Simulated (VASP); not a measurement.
Crystal: RhO2.

```
Rh O
1.0
     0.00000    2.39676    2.39676
     2.39676    0.00000    2.39676
     2.39676    2.39676    0.00000
Rh O
1 2
Direct
  0.00000 0.00000 0.00000
  0.25000 0.25000 0.25000
  0.75000 0.75000 0.75000
```

The cell comes from a database or a generator and needn't be the stable form of this composition.

| Quantity | Value |
| --- | --- |
| Program | VASP 6.6.1 |
| Task | relaxation of cell and atoms |
| Functional | rev-vdW-DF2 |
| Potentials or basis | VASP PAW PBE potentials, release 64 (Rh_pv, O) |
| Cutoff | 600 eV |
| k mesh | 10 × 10 × 10 |
| Occupations | fermi-dirac, width 0.05 eV |
| Spin | no spin polarisation |

At the start: pressure 16.7 GPa; volume 9.18 Å³/atom.

Task: How do energy, volume and symmetry change on relaxing?

Result: Over 4 steps the energy falls by 25.4 meV/atom and the volume is 9.70 Å³/atom (+5.6 %); space group Fm-3m (No. 225, to 0.05 Å).

The path:
```csv
step,energy change (eV),largest force (eV/Å),pressure (GPa),volume (Å³)
1,0.0000,0.0000,16.66,27.54
2,0.0676,0.0000,-17.56,31.52
3,-0.0763,0.0000,-0.29,29.12
4,-0.0763,0.0000,0.00,29.09
```

Final structure:
```
Rh O
1.0
     0.00000    2.44097    2.44097
     2.44097    0.00000    2.44097
     2.44097    2.44097    0.00000
Rh O
1 2
Direct
  0.00000 0.00000 0.00000
  0.25000 0.25000 0.25000
  0.75000 0.75000 0.75000
```

Caveat: the PAW data sets were made with another functional, which shifts forces and pressure a little; an odd number of electrons without spin polarisation forces a metal; a magnetic or distorted state may lie lower.

Cost: the rev-vdW-DF2 cell relaxation behind this (3 atoms in its input) took 2.1 min of wall time on one MPI rank of Intel Xeon 6975P-C (Granite Rapids). The command was `mpirun -np 1 vasp_std > vasp.out`. The host was shared with other jobs.
